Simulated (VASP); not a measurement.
# Al (P6/mmm) in VASP: further runs, part 2 of 2

VASP 6.6.1.

## 3. Single point, RPBE

This run uses another cell than the first one, of 15.43 Å³/atom, 0.880 times its volume.

INCAR reads:

```
SYSTEM = Al
ALGO     = Normal         ! electronic algorithm
EDIFF    = 1E-6           ! SCF threshold, eV
ENCUT    = 520            ! plane-wave cutoff, eV
GGA      = RP             ! functional
ISIF     = 2              ! what is computed and relaxed
ISMEAR   = -1             ! smearing method
LASPH    = .TRUE.         ! aspherical terms in the spheres
LCHARG   = .FALSE.        ! write CHGCAR
LREAL    = .FALSE.        ! projectors in reciprocal space
LWAVE    = .FALSE.        ! write WAVECAR
NBANDS   = 12             ! bands
NELM     = 60             ! most SCF steps
PREC     = Accurate       ! precision mode
SIGMA    = 0.1            ! smearing width, eV
```

KPOINTS reads:

```
k-points
0
G
  9 9 12
  0 0 0
```

POSCAR reads:

```
Al
1.0
    4.4192663960      0.0000000000      0.0000000000
   -2.2096331980      3.8271969650      0.0000000000
    0.0000000000      0.0000000000      2.7360267956
Al
3
Direct
    1.0000000000      0.0000000000      0.0000000000
    0.3333333333      0.6666666667      0.5000000000
    0.6666666667      0.3333333333      0.5000000000
```

Potentials or basis: VASP PAW PBE potentials, release 64 (Al).

Run with:

```sh
$ cat potpaw_PBE.64/Al/POTCAR > POTCAR
$ mpirun -np 1 vasp_std > vasp.out
```

OUTCAR:

```text
SYSTEM = Al
   EDIFF = 1E-6
   ENCUT = 520
   GGA = RP
   ISIF = 2
   ISMEAR = -1
   LASPH = .TRUE.
   LREAL = .FALSE.
   NELM = 60
   PREC = Accurate

 ion  position               nearest neighbor table
   1  0.000  0.000  0.000-   2 2.90   3 2.90   2 2.90   3 2.90   2 2.90   2 2.90   3 2.90   3 2.90
                             3 2.90   3 2.90   2 2.90   2 2.90
   2  0.333  0.667  0.500-   3 2.55   3 2.55   3 2.55   1 2.90   1 2.90   1 2.90   1 2.90   1 2.90
                             1 2.90
   3  0.667  0.333  0.500-   2 2.55   2 2.55   2 2.55   1 2.90   1 2.90   1 2.90   1 2.90   1 2.90
                             1 2.90

  LATTYP: Found a hexagonal cell.
 ALAT       =     4.4192663960
 C/A-ratio  =     0.6191133438

  Lattice vectors:

 A1 = (   4.4192663960,   0.0000000000,   0.0000000000)
 A2 = (  -2.2096331980,   3.8271969650,   0.0000000000)
 A3 = (   0.0000000000,   0.0000000000,   2.7360267956)

Analysis of symmetry for initial positions (statically):
=====================================================================
 Subroutine PRICEL returns:
 Original cell was already a primitive cell.

 Routine SETGRP: Setting up the symmetry group for a
 hexagonal supercell.

 Subroutine GETGRP returns: Found 24 space group operations
[... 187 lines left out ...]
     11      23.2660      0.00000
     12      23.2662      0.00000
[... 331 lines left out ...]
 k-point    24 :       0.3333    0.3333    0.0833
  band No.  band energies     occupation
      1       0.6242      2.00000
      2       0.6751      2.00000
      3       0.6751      2.00000
      4      10.1139      0.00000
      5      10.3150      0.00000
      6      10.3150      0.00000
      7      15.7881      0.00000
      8      15.7881      0.00000
      9      16.0512      0.00000
     10      19.1952      0.00000
     11      19.1952      0.00000
     12      19.4249      0.00000

 [... further k-points ...]

------------------------ aborting loop because EDIFF is reached ----------------------------------------

  FORCE on cell =-STRESS in cart. coord.  units (eV):
  Direction    XX          YY          ZZ          XY          YZ          ZX
  --------------------------------------------------------------------------------------
  -------------------------------------------------------------------------------------
  Total        3.5031210      3.5031210      2.5084915      0.0000000     -0.0000000      0.0000000
  in kB      121.2870364    121.2870364     86.8504114      0.0000000     -0.0000000      0.0000000
  external PRESSURE =     109.8081614 kB  Pullay stress =       0.0000000 kB

 VOLUME and BASIS-vectors are now :
 -----------------------------------------------------------------------------
  energy-cutoff  :      520.00
  volume of cell :       46.28
      direct lattice vectors                 reciprocal lattice vectors
     4.419266396  0.000000000  0.000000000     0.226281901  0.130643916  0.000000000
    -2.209633198  3.827196965  0.000000000     0.000000000  0.261287833  0.000000000
     0.000000000  0.000000000  2.736026796     0.000000000  0.000000000  0.365493496

 POSITION                                       TOTAL-FORCE (eV/Angst)
 -----------------------------------------------------------------------------------
      0.00000      0.00000      0.00000        -0.000000      0.000000      0.000000
     -0.00000      2.55146      1.36801        -0.000000     -0.000000      0.000000
      2.20963      1.27573      1.36801         0.000000      0.000000      0.000000
 -----------------------------------------------------------------------------------
    total drift:                               -0.000000      0.000000      0.000000

  FREE ENERGIE OF THE ION-ELECTRON SYSTEM (eV)
  ---------------------------------------------------
  free  energy   TOTEN  =        -9.9996021939 eV

  energy  without entropy=       -9.9501104676  energy(sigma->0) =       -9.97485633
```

OSZICAR:

```text
N       E                     dE             d eps       ncg     rms          rms(c)
DAV:   1     0.478586026138E+01    0.47859E+01   -0.30884E+03  2024   0.538E+02
DAV:   2    -0.968279309345E+01   -0.14469E+02   -0.13887E+02  2532   0.803E+01
DAV:   3    -0.100813558637E+02   -0.39856E+00   -0.39384E+00  2688   0.103E+01
DAV:   4    -0.100838239306E+02   -0.24681E-02   -0.24668E-02  2344   0.975E-01
DAV:   5    -0.100838493353E+02   -0.25405E-04   -0.25405E-04  2484   0.103E-01    0.349E+00
DAV:   6    -0.100334945851E+02    0.50355E-01   -0.12067E-02  2392   0.526E-01    0.204E+00
DAV:   7    -0.100000725213E+02    0.33422E-01   -0.20621E-02  2304   0.732E-01    0.256E-01
DAV:   8    -0.999971009713E+01    0.36242E-03   -0.98835E-04  2376   0.154E-01    0.135E-01
DAV:   9    -0.999960208112E+01    0.10802E-03   -0.76062E-05  2408   0.468E-02    0.655E-02
DAV:  10    -0.999960219392E+01   -0.11280E-06   -0.86767E-06  2436   0.134E-02
   1 F= -.99996022E+01 E0= -.99748563E+01  d E =-.494917E-01
```

stdout:

```text
POSCAR found type information on POSCAR Al
 POSCAR found :  1 types and       3 ions
 scaLAPACK will be used
 -----------------------------------------------------------------------------
|                                                                             |
|                                                                             |
|     You enforced a specific xc type in the INCAR file but a different       |
|     I HOPE YOU KNOW WHAT YOU ARE DOING!                                     |
|                                                                             |
 -----------------------------------------------------------------------------

 LDA part: xc-table for (Slater+PW92), standard interpolation
 POSCAR, INCAR and KPOINTS ok, starting setup
 FFT: planning ... GRIDC
 FFT: planning ... GRID_SOFT
 FFT: planning ... GRID
 WAVECAR not read
 entering main loop
```

Run time: 15 s. Hardware: 1 thread of Intel Xeon Platinum 8488C (Sapphire Rapids), shared host; peak memory 0.18 GiB.

Results:

* Free energy: -9.9996 eV
* Pressure: 11.0 GPa
* Band gap on the k mesh: none (metal or under the smearing width)

Levels at points of the mesh, in eV from the Fermi level:
| k point | band 1 | band 2 | band 3 | band 4 | band 5 | band 6 | band 7 | band 8 |
| --- | --- | --- | --- | --- | --- | --- | --- | --- |
| (0.00, 0.00, 0.00) | -11.59 | -2.28 | -2.28 | -2.19 | -2.19 | -0.92 | -0.79 | 6.82 |
| (0.00, 0.00, 0.50) | -7.01 | -6.46 | 1.50 | 1.50 | 2.11 | 2.11 | 2.29 | 2.73 |

Caveat: the PAW data sets were made with another functional, which shifts forces and pressure a little.

## 4. Single point, RPBE

This run uses another cell than the first one, of 16.13 Å³/atom, 0.920 times its volume.

INCAR, as its differences from that of step 3:

```diff
@@ -2,3 +2,3 @@
 ALGO     = Normal         ! electronic algorithm
-EDIFF    = 1E-6           ! SCF threshold, eV
+EDIFF    = 1E-7           ! SCF threshold, eV
 ENCUT    = 520            ! plane-wave cutoff, eV
@@ -8,4 +8,6 @@
 LASPH    = .TRUE.         ! aspherical terms in the spheres
-LCHARG   = .FALSE.        ! write CHGCAR
+LCHARG   = .TRUE.         ! write CHGCAR
+LELF     = .TRUE.         ! ELF
 LREAL    = .FALSE.        ! projectors in reciprocal space
+LVHAR    = .TRUE.       
 LWAVE    = .FALSE.        ! write WAVECAR
```

KPOINTS is that of step 3.

POSCAR reads:

```
Al
1.0
    4.4852353217      0.0000000000      0.0000000000
   -2.2426176608      3.8843277305      0.0000000000
    0.0000000000      0.0000000000      2.7768690378
Al
3
Direct
    1.0000000000      0.0000000000      0.0000000000
    0.3333333333      0.6666666667      0.5000000000
    0.6666666667      0.3333333333      0.5000000000
```

Run with:

```sh
$ cat potpaw_PBE.64/Al/POTCAR > POTCAR
$ mpirun -np 1 vasp_std > vasp.out
```

Run time: 21 s. Hardware: 1 thread of Intel Xeon Platinum 8488C (Sapphire Rapids), shared host; peak memory 0.18 GiB.

The run converged. Its results:

```
Free energy            : -10.1135 eV
Pressure               : 6.5 GPa
Band gap on the k mesh : none (metal or under the smearing width)
```

Stress tensor (GPa, compression positive):
```
7.44 0.00 0.00
0.00 7.44 0.00
0.00 0.00 4.66
```

Levels at points of the mesh, in eV from the Fermi level:
```csv
k point,band 2,band 3,band 4,band 5,band 6,band 7
"(0.00, 0.00, 0.00)",-2.16,-2.16,-2.06,-2.06,-1.00,-0.88
"(0.00, 0.00, 0.50)",-6.25,1.45,1.45,2.15,2.15,2.21
```

Caveat: the PAW data sets were made with another functional, which shifts forces and pressure a little.

## 5. Single point, RPBE

This run uses another cell than the first one, of 18.23 Å³/atom, 1.040 times its volume.

INCAR reads:

```
PREC = Accurate ; ENCUT = 520
EDIFF = 1E-6 ; ISMEAR = -1
SIGMA = 0.1 ; LREAL = F
LASPH = T ; NELM = 100
ALGO = Normal ; ISIF = 2
LWAVE = F ; LCHARG = F
GGA = RP ; NBANDS = 12
```

KPOINTS reads:

```
regular mesh
0
Gamma
  9 9 12
```

POSCAR reads:

```
Al
1.0
    4.6723324616      0.0000000000      0.0000000000
   -2.3361662308      4.0463586067      0.0000000000
    0.0000000000      0.0000000000      2.8927033737
Al
3
Direct
    1.0000000000      0.0000000000      0.0000000000
    0.3333333333      0.6666666667      0.5000000000
    0.6666666667      0.3333333333      0.5000000000
```

Run with:

```sh
$ cat potpaw_PBE.64/Al/POTCAR > POTCAR
$ mpirun -np 1 vasp_std > vasp.out
```

It took 19 s on 1 thread of Intel Xeon Platinum 8488C (Sapphire Rapids), shared host; peak memory 0.19 GiB.

The run converged. Its results:

| Property | Result |
| --- | --- |
| Free energy | -10.1761 eV |
| Pressure | -2.4 GPa |
| Band gap on the k mesh | none (metal or under the smearing width) |

Stress tensor (GPa, compression positive):
```
-1.90  0.00  0.00
 0.00 -1.90  0.00
 0.00  0.00 -3.43
```

Levels at points of the mesh, in eV from the Fermi level:
```
           k point  band 1  band 2  band 3  band 4  band 5  band 6  band 7  band 8
(0.00, 0.00, 0.00)  -10.41   -1.85   -1.85   -1.74   -1.74   -1.24   -1.13    6.00
(0.00, 0.00, 0.50)   -6.37   -5.69    1.33    1.33    2.03    2.25    2.25    2.42
```

Caveat: the PAW data sets were made with another functional, which shifts forces and pressure a little.

## 6. Summary

```csv
cell,k mesh,gap on the mesh (eV),pressure (GPa)
"P6/mmm, 17.53 Å³/atom",11 × 11 × 15,none,-0.2
"P6/mmm, 15.43 Å³/atom",9 × 9 × 12,none,11.0
"P6/mmm, 16.13 Å³/atom",9 × 9 × 12,none,6.5
"P6/mmm, 18.23 Å³/atom",9 × 9 × 12,none,-2.4
```

Alike in all rows: task single point; level RPBE; potentials or basis VASP PAW PBE potentials, release 64 (Al); no spin polarisation; cutoff (eV) 520; smearing fermi-dirac 0.1 eV.

Every run on the cell as given and a fine mesh finds a metal.

Caveats: the PAW data sets were made with another functional, which shifts forces and pressure a little.

Total energies depend on the potentials used, so only differences within one code and one set of settings carry meaning.
